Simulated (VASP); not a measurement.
# TePb (Fm-3m) in VASP: further runs, part 2 of 2

VASP 6.6.1. The steps go on from the part before.

## 6. Single point, LDA

This run uses another cell than the first one, of 32.49 Å³/atom.

The input, INCAR:

```
PREC = Accurate
ENCUT = 500
EDIFF = 1E-6
ISMEAR = 0
SIGMA = 0.02
LREAL = False
LASPH = True
NELM = 120
ALGO = Normal
ISIF = 2
LWAVE = False
LCHARG = False
NBANDS = 17
GGA_COMPAT = False
```

The input, KPOINTS:

```
Automatic mesh
0
Gamma
  8 8 8
```

The input, POSCAR:

```
TePb
1.0
    0.0000000000      3.1907804017      3.1907804017
    3.1907804017      0.0000000000      3.1907804017
    3.1907804017      3.1907804017      0.0000000000
Te Pb
1 1
Direct
    0.5000000000      0.5000000000      0.5000000000
    0.0000000000      0.0000000000      0.0000000000
```

Potentials or basis: VASP PAW LDA potentials, release 64 (Te, Pb_d).

Started as:

```sh
cat potpaw_LDA.64/Te/POTCAR potpaw_LDA.64/Pb_d/POTCAR > POTCAR
mpirun -np 1 vasp_std > vasp.out
```

OUTCAR:

```text
PREC = Accurate
   ENCUT = 500
   EDIFF = 1E-6
   ISMEAR = 0
   LREAL = False
   LASPH = True
   NELM = 120
   ISIF = 2

 ion  position               nearest neighbor table
   1  0.500  0.500  0.500-   2 3.19   2 3.19   2 3.19   2 3.19   2 3.19   2 3.19
   2  0.000  0.000  0.000-   1 3.19   1 3.19   1 3.19   1 3.19   1 3.19   1 3.19

  LATTYP: Found a face centered cubic cell.
 ALAT       =     6.3815608034

  Lattice vectors:

 A1 = (   0.0000000000,   3.1907804017,   3.1907804017)
 A2 = (   3.1907804017,   0.0000000000,   3.1907804017)
 A3 = (   3.1907804017,   3.1907804017,   0.0000000000)

Analysis of symmetry for initial positions (statically):
=====================================================================
 Subroutine PRICEL returns:
 Original cell was already a primitive cell.

 Routine SETGRP: Setting up the symmetry group for a
 face centered cubic supercell.

 Subroutine GETGRP returns: Found 48 space group operations
 (whereof 48 operations were pure point group operations)
 out of a pool of 48 trial point group operations.

The static configuration has the point symmetry O_h .

Analysis of symmetry for dynamics (positions and initial velocities):
=====================================================================
 Subroutine PRICEL returns:
 Original cell was already a primitive cell.

 Routine SETGRP: Setting up the symmetry group for a
 face centered cubic supercell.

 Subroutine GETGRP returns: Found 48 space group operations
 (whereof 48 operations were pure point group operations)
 out of a pool of 48 trial point group operations.

The dynamic configuration has the point symmetry O_h .

 Subroutine INISYM returns: Found 48 space group operations
 (whereof 48 operations are pure point group operations),
 and found     1 'primitive' translations

----------------------------------------------------------------------------------------

                                     Primitive cell

  volume of cell :      64.9712

  direct lattice vectors                    reciprocal lattice vectors
     0.000000000  3.190780402  3.190780402    -0.156701476  0.156701476  0.156701476
     3.190780402  0.000000000  3.190780402     0.156701476 -0.156701476  0.156701476
     3.190780402  3.190780402  0.000000000     0.156701476  0.156701476 -0.156701476

  length of vectors
     4.512444919  4.512444919  4.512444919     0.271414919  0.271414919  0.271414919

  position of ions in fractional coordinates (direct lattice)
     0.500000000  0.500000000  0.500000000
     0.000000000  0.000000000  0.000000000

  ion indices of the primitive-cell ions
   primitive index   ion index
                 1           1
                 2           2

----------------------------------------------------------------------------------------

 KPOINTS: Automatic mesh

Automatic generation of k-mesh.
 Grid dimensions read from file:
 generate k-points for:    8    8    8

 Generating k-lattice:

  Cartesian coordinates                     Fractional coordinates (reciprocal lattice)
    -0.019587685  0.019587685  0.019587685     0.125000000  0.000000000  0.000000000
     0.019587685 -0.019587685  0.019587685     0.000000000  0.125000000  0.000000000
     0.019587685  0.019587685 -0.019587685     0.000000000  0.000000000  0.125000000

  Length of vectors
     0.033926865  0.033926865  0.033926865

  Shift w.r.t. Gamma in fractional coordinates (k-lattice)
     0.000000000  0.000000000  0.000000000

 Subroutine IBZKPT returns following result:
 ===========================================

 Found     29 irreducible k-points:

 Following reciprocal coordinates:
            Coordinates               Weight
  0.000000  0.000000  0.000000      1.000000
  0.125000  0.000000  0.000000      8.000000
  0.250000  0.000000  0.000000      8.000000
  0.375000  0.000000  0.000000      8.000000
  0.500000  0.000000  0.000000      4.000000
  0.125000  0.125000  0.000000      6.000000
[... 16 lines left out ...]
  0.500000  0.250000  0.125000     48.000000
 -0.375000  0.250000  0.125000     24.000000
 [... further k-points ...]
   k-points           NKPTS =     29   k-points in BZ     NKDIM =     29   number of bands    NBANDS=     17
   number of dos      NEDOS =    301   number of ions     NIONS =      2
   total plane-waves  NPLWV =  46656
   dimension x,y,z NGX =    36 NGY =   36 NGZ =   36
   dimension x,y,z NGXF=    72 NGYF=   72 NGZF=   72
   ions per type =               1   1
   NGX,Y,Z   is equivalent  to a cutoff of  13.26, 13.26, 13.26 a.u.
   NGXF,Y,Z  is equivalent  to a cutoff of  26.53, 26.53, 26.53 a.u.
 SYSTEM =  unknown system
   PREC   = accura    normal or accurate (medium, high low for compatibility)
   ISTART =      0    job   : 0-new  1-cont  2-samecut
   ICHARG =      2    charge: 1-file 2-atom 10-const
   ISPIN  =      1    spin polarized calculation?
   LNONCOLLINEAR =      F non collinear calculations
   LSORBIT =      F    spin-orbit coupling
   LASPH  =      T    aspherical Exc in radial PAW
   ENCUT  =  500.0 eV  36.75 Ry    6.06 a.u.   8.23  8.23  8.23*2*pi/ulx,y,z
   NELM   =    120;   NELMIN=  2; NELMDL= -5     # of ELM steps
   EDIFF  = 0.1E-05   stopping-criterion for ELM
   LREAL  =      F    real-space projection
   EDIFFG = 0.1E-04   stopping-criterion for IOM
   NSW    =      0    number of steps for IOM
   IBRION =     -1    ionic relax: 0-MD 1-quasi-New 2-CG
   NFREE  =      0    steps in history (QN), initial steepest desc. (CG)
   ISIF   =      2    stress and relaxation
   ISYM   =      2    0-nonsym 1-usesym 2-fastsym
   POTIM  = 0.5000    time-step for ionic-motion
   TEBEG  =    0.0;   TEEND  =   0.0 temperature during run
   PSTRESS=    0.0 pullay stress
   NELECT =      20.0000    total number of electrons
   NUPDOWN=      -1.0000    fix difference up-down
   EMIN   =  10.00;   EMAX   =-10.00  energy-range for DOS
   EFERMI =   0.00;   METHOD = LEGACY
   ISMEAR =     0;   SIGMA  =   0.02  broadening in eV -4-tet -1-fermi 0-gaus
   EFERMI_NEDOS =   21; number of points for ismear=-14 and -15
   IALGO  =     38    algorithm
   IMIX   =      4    mixing-type and parameters
     AMIX     =   0.40;   BMIX     =  1.00
     AMIX_MAG =   1.60;   BMIX_MAG =  1.00
  volume/ion in A,a.u.               =      32.49       219.22
  Fermi-wavevector in a.u.,A,eV,Ry     =   1.105379  2.088864 16.624455  1.221863
  Thomas-Fermi vector in A             =   2.241865
   LORBIT       =      0    0 simple, 1 ext, 2 COOP (PROOUT), +10 PAW based schemes
   GGA     = CA    functional components
   LHFCALC =     F    Hartree Fock is set to
   AEXX    =    0.0000 exact exchange contribution
   IVDW    =     0    specifies the selected vdW correction
   LEPSILON=     F    determine dielectric tensor
   LRPA    =     F    only Hartree local field effects (RPA)
 non-spin polarized calculation
 Gauss-broadening in eV      SIGMA  =   0.02
  energy-cutoff  :      500.00
  volume of cell :       64.97
 maximum number of plane-waves:      1676
 NGX is ok and might be reduce to    36

 number of electron      19.9999999 magnetization

 Free energy of the ion-electron system (eV)
  ---------------------------------------------------
  ext. energy  EPLUGINS =         0.00000000
  ---------------------------------------------------
  free energy    TOTEN  =        -8.77474170 eV

  energy without entropy =       -8.77474170  energy(sigma->0) =       -8.77474170

 E-fermi :   6.0242     XC(G=0):  -9.7401

 val. band max:        5.9222716705   @ k =   0.5000   0.0000   0.0000
 cond. band min:       6.4775287964   @ k =   0.5000   0.0000   0.0000
 fundamental gap:      0.5552571259
 Fermi energy:         6.0242146555

 k-point     1 :       0.0000    0.0000    0.0000
  band No.  band energies     occupation
      1     -10.8245      2.00000
      2     -10.8245      2.00000
      3     -10.8075      2.00000
      4     -10.8075      2.00000
      5     -10.8075      2.00000
      6      -6.4602      2.00000
[... 9 lines left out ...]
     16      11.6088      0.00000
     17      13.0470      0.00000

 k-point     2 :       0.1250    0.0000    0.0000
  band No.  band energies     occupation
      1     -10.8267      2.00000
      2     -10.8267      2.00000
      3     -10.8071      2.00000
      4     -10.8050      2.00000
      5     -10.8050      2.00000
      6      -6.3190      2.00000
[... 9 lines left out ...]
     16      11.9100      0.00000
     17      14.1992      0.00000
[... 421 lines left out ...]
 k-point    24 :      -0.3750    0.2500    0.1250
  band No.  band energies     occupation
      1     -10.8606      2.00000
      2     -10.8341      2.00000
      3     -10.8007      2.00000
      4     -10.7937      2.00000
      5     -10.7839      2.00000
      6      -4.7080      2.00000
[... 9 lines left out ...]
     16      15.6970      0.00000
     17      15.9982      0.00000

 [... further k-points ...]
[... 5 lines left out ...]
  --------------------------------------------------------------------------------------
  -------------------------------------------------------------------------------------
  Total        0.0210243      0.0210243      0.0210243      0.0000000      0.0000000     -0.0000000
  in kB        0.5184546      0.5184546      0.5184546      0.0000000      0.0000000     -0.0000000
  external PRESSURE =       0.5184546 kB  Pullay stress =       0.0000000 kB

 VOLUME and BASIS-vectors are now :
 -----------------------------------------------------------------------------
  energy-cutoff  :      500.00
  volume of cell :       64.97
      direct lattice vectors                 reciprocal lattice vectors
     0.000000000  3.190780402  3.190780402    -0.156701476  0.156701476  0.156701476
     3.190780402  0.000000000  3.190780402     0.156701476 -0.156701476  0.156701476
     3.190780402  3.190780402  0.000000000     0.156701476  0.156701476 -0.156701476

 POSITION                                       TOTAL-FORCE (eV/Angst)
 -----------------------------------------------------------------------------------
      3.19078      3.19078      3.19078        -0.000000      0.000000      0.000000
      0.00000      0.00000      0.00000         0.000000     -0.000000     -0.000000
 -----------------------------------------------------------------------------------
    total drift:                               -0.000000      0.000000      0.000000

  FREE ENERGIE OF THE ION-ELECTRON SYSTEM (eV)
  ---------------------------------------------------
  free  energy   TOTEN  =        -8.7747417030 eV

  energy  without entropy=       -8.7747417030  energy(sigma->0) =       -8.77474170
```

It took 33 s on 1 thread of Intel Xeon 8481C, shared host; peak memory 0.18 GiB.

What came out:

```
Free energy            : -8.7747 eV
Pressure               : 0.1 GPa
Band gap on the k mesh : 0.56 eV
```

Levels at points of the mesh, in eV from the valence-band top:
```tsv
k point	band 8	band 9	band 10	band 11	band 12	band 13
(0.00, 0.00, 0.00)	-1.50	-1.50	-1.50	4.02	4.02	4.02
(0.50, 0.00, 0.00)	-1.00	-1.00	0.00	0.56	1.10	1.10
(0.50, 0.50, 0.00)	-4.83	-3.04	-3.04	3.08	5.52	5.52
```

Caveat: spin-orbit coupling is left out, which moves the levels of the heavy elements.

## 7. The runs side by side

```csv
task,cell,k mesh,smearing,gap on the mesh (eV),pressure (GPa),relaxed volume (Å³/atom)
relaxation of cell and atoms,"relaxed from a = 4.564 Å, angles 60.0°, 2 atoms",6 × 6 × 6,gaussian 0.02 eV,0.56,0.0,32.54
single point,"a = 4.512 Å, angles 60.0°, 2 atoms",6 × 6 × 6,gaussian 0.02 eV,0.56,0.1,-
relaxation of cell and atoms,"relaxed from a = 4.512 Å, angles 60.0°, 2 atoms",8 × 8 × 8,gaussian 0.02 eV,0.56,0.0,32.53
single point,"a = 4.564 Å, angles 60.0°, 2 atoms",6 × 6 × 6,gaussian 0.1 eV,0.63,-1.5,-
single point,"a = 4.512 Å, angles 60.0°, 2 atoms",8 × 8 × 8,gaussian 0.02 eV,0.56,0.1,-
```

Alike in all rows: level LDA; potentials or basis VASP PAW LDA potentials, release 64 (Te, Pb_d); no spin polarisation; cutoff (eV) 500.

Caveats: spin-orbit coupling is left out, which moves the levels of the heavy elements.

Absolute energies hang on the potentials; compare differences alone.

## 8. How close it comes

Step 3. Against the measured gap of TePb, 0.19 eV (direct; 4.2 K; a printed reference work, monograph), the calculated 0.56 eV is off by +0.37 eV. Spin-orbit coupling on Pb, Te is left out. The value is that of LDA on a finite k mesh, which can miss the band edges, without temperature or zero-point motion.

Step 6. Against the measured gap of TePb, 0.19 eV (direct; 4.2 K; a printed reference work, monograph), the calculated 0.56 eV is off by +0.37 eV. Spin-orbit coupling on Pb, Te is left out. The value is that of LDA on a finite k mesh, which can miss the band edges, without temperature or zero-point motion.
